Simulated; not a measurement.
Input and output of a single-point calculation on a free-standing MoSi2N4-type monolayer of WSi2N4 (r2SCAN). The cell was relaxed with r2SCAN and then strained (uniaxial +2.0 % along x, other directions held), with the atoms relaxed again with r2SCAN; k points keep the names of the unstrained zone.

```yaml
crystal:
  lattice:
    - [2.9537050832, 0.0, 0.0]
    - [-1.4768525416, 2.5078270954, 0.0]
    - [0.0, 0.0, 37.7607894608]
  atoms:
    - { symbol: W, position: [-0.0028916949, -0.0057833898, 0.3442724632] }
    - { symbol: "N", position: [0.3312987714, 0.6625975429, 0.3771854764] }
    - { symbol: "N", position: [0.3312987714, 0.6625975429, 0.31135945] }
    - { symbol: Si, position: [0.3341280602, 0.6682561204, 0.4231847439] }
    - { symbol: Si, position: [0.3341280602, 0.6682561204, 0.2653601825] }
    - { symbol: "N", position: [0.6693523492, 0.3387046984, 0.4359323205] }
    - { symbol: "N", position: [0.6693523492, 0.3387046984, 0.2526126059] }
  periodic: [true, true, false]
kpoints:
  mp_grid: { grid: [12, 12, 1] }
  band_path:
    path:
      - [0.0, 0.0, 0.0]
      - [0.5, 0.0, 0.0]
      - [0.3333333333, 0.3333333333, 0.0]
      - [0.338542, 0.330729, 0.0]
    npoints: 1
hamiltonian:
  xc: r2scan
scf:
  occupations: { method: fixed }
  n_extra_bands: 5
output:
  forces: true
  stress: true
  eigenvalues: true
```

The output follows, shortened, with numbered blanks.
```
Pseudopotential: W, paw, valence charge 14, recommended cutoff 500 eV (meta_gga)
Pseudopotential: N, paw, valence charge 5, recommended cutoff 500 eV (meta_gga)
Pseudopotential: Si, paw, valence charge 4, recommended cutoff 500 eV (meta_gga)
Functional definition: r2SCAN
Crystal: 7 atoms, lattice volume = 279.709 Å³
Basis set: ecut = 500 eV, 7149 PW (Γ)
Bands: 26, of which v1, the nominal top of the filled ones, is band 21 counted from 1 (20 counted from 0)
Symmetry: 4 space group operations
Space group: Amm2 (ITA 38)
k-points: 43 of 144 (time reversal used)
SCF 1 converged in 8 iterations: F = -13222.339338 eV  dr2 = 1.72e-8
SCF converged after 8 iterations
Free energy (F): -13222.339338 eV
[1]
--- Per-component energies (eV) ---
  E_band       = -886.273994
  E_kinetic    = 1077.588034
  E_local      = -149092.602239
  E_nonlocal   = 225.463371
  E_hartree    = 73894.845802
  E_xc         = -596.489386
  E_vxc        = -706.665298
  E_paw        = -10148.302231
  E_vpaw       = -217.679070
  E_vtau       = 37.900866
  E_ewald      = 71418.016343
  E_core_change = -0.859073
--- 2D stress c σ (N/m, compression-positive) ---
[2]
--- Band table (eV; the first three rows and the last of 43) ---
[3]
```

The rows of the band table are 0: (0, 0, 0) = Γ, 1: (0, 0.083, 0), 2: (0, 1/6, 0), 42: (-1/2, 1/4, 0).

Problem. Fill in the blanks. They hold the stress, the Fermi energy and the band table.

Solution.
```
[1]
Fermi energy:    -5.071373 eV
[2]
      -11.281261       0.000000       0.000000
        0.000000      -3.237943       0.000000
        0.000000       0.000000       0.000000
  P = ½ c Tr σ = -7.2596 N/m
[3]
  k-point 0: bands = […, -9.4274, -9.2615, -8.1943, -8.0948, -7.9043, -5.0714, -2.1792, -1.9305 (-1.9305°), -1.3907, -1.2875, …]
  k-point 1: bands = […, -9.4583, -9.3243, -8.3387, -8.2743, -7.7496, -5.2277, -2.1772, -2.1086, -1.4512 (-1.4512°), -1.1776, …]
  k-point 2: bands = […, -9.2083, -9.0612, -8.6985, -8.5423, -7.7762, -5.7478, -2.1463, -2.0875, -1.3843, -0.6518, …]
  k-point 42: bands = […, -10.6811, -9.2614, -8.4952, -8.1544, -7.9763, -6.1677, -2.2692, -0.5573, -0.1068, 0.4201, …]
```
The trailing digits, and the zero of the energies, depend on the potentials and thresholds.

The r2SCAN gap is indirect, 1.96 eV (Γ to k = (0.339, 0.331, 0)), below the direct gap of 2.40 eV at k = (0.339, 0.331, 0). The mean in-plane stress at these positions is -7.26 N/m, compression counted positive.

Command: `dft run input.yaml --threads 2 --pin off --max-ram 20275MiB --backend cpu --events-out ev --progress --plain --runs-dir out`. Wall time 31 s on 2 threads of AMD EPYC 7R13 Processor (Zen 3), with other jobs on the host, load about 1.4 per core; peak host memory 1.4 GiB.

The cell comes from a prototype generator: it can be a known phase or a hypothetical one. Spin polarisation is off.

No spin-orbit coupling is included; it can move band edges with weight on the heavy atoms by tenths of an eV.
